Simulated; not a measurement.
# What strain does to CdSiN2 (ordering on wurtzite)

CdSiN2, ordered on the wurtzite lattice (P3m1) with 4 atoms a cell, relaxed with r2SCAN. It is trigonal, P3m1 (No. 156); a = 3.117 Å, c = 5.745 Å in the conventional setting, 12.09 Å³ an atom. Cd has 4 N at 2.15–2.29 Å; Si has 4 N at 1.62–1.91 Å; N has 3 Si at 1.91 Å and 1 Cd at 2.29 Å; N has 1 Si at 1.62 Å and 3 Cd at 2.15 Å.

The axes x, y and z are those of this cell:
```
CELL_PARAMETERS angstrom
3.11732 0.00000 0.00000
-1.55866 2.69968 0.00000
0.00000 0.00000 5.74459
ATOMIC_POSITIONS crystal
Cd 0.33333 0.66667 0.01073
Si 0.66667 0.33333 0.52360
N 0.33333 0.66667 0.40993
N 0.66667 0.33333 0.80574
```

Unstrained: With HSE06 the gap is 0.640 eV and direct, at Γ. Meshes: HSE06 6×6×4. Strains are changes of length per length, and xy shears are angles. After each strain the atoms were relaxed again with r2SCAN within the symmetry that the strain leaves, so tilts or polar shifts that break it weren't tested; points keep the names that they have in the unstrained zone. These are computed values for a spin-unpolarised cell that may be hypothetical; none is a measurement.

Changes of the least gap in eV (an overlap counts as a negative gap):

| strain | volume change (%) | space group | HSE06 |
| --- | --- | --- | --- |
| isotropic +1.0 % on every length | +3.0 | P3m1 | -0.122 |
| isotropic +2.5 % on every length | +7.7 | P3m1 | -0.283 |
| epitaxial +1.0 % in the xy plane, free normal strain -0.42 % | +1.6 | P3m1 | +0.012 |
| xy shear, engineering strain (angle) +0.5 % | 0.0 | P1 | -0.009 |

Isotropic +1.0 % on every length. HSE06: the gap goes from 0.640 to 0.518 eV (-0.122 eV). For HSE06, dE_g/d ln V = -4.1 eV over this step.

Isotropic +2.5 % on every length. HSE06: the gap goes from 0.640 to 0.357 eV (-0.283 eV). For HSE06, dE_g/d ln V = -3.8 eV over this step.

Epitaxial +1.0 % in the xy plane, free normal strain -0.42 %. HSE06: the gap goes from 0.640 to 0.652 eV (+0.012 eV).

Xy shear, engineering strain (angle) +0.5 %. HSE06: the gap goes from 0.640 to 0.631 eV (-0.009 eV).

The runs are scalar-relativistic, without spin-orbit coupling.

The meshes of the hybrids are coarse, so their gaps aren't converged to the digits shown.

Timing: 5 timed runs behind this (HSE06 single point; inputs of 4 atoms) needed 74 s to 2.3 min of wall time each (median 76 s), on 2 threads (processor not recorded). The program was a development build.
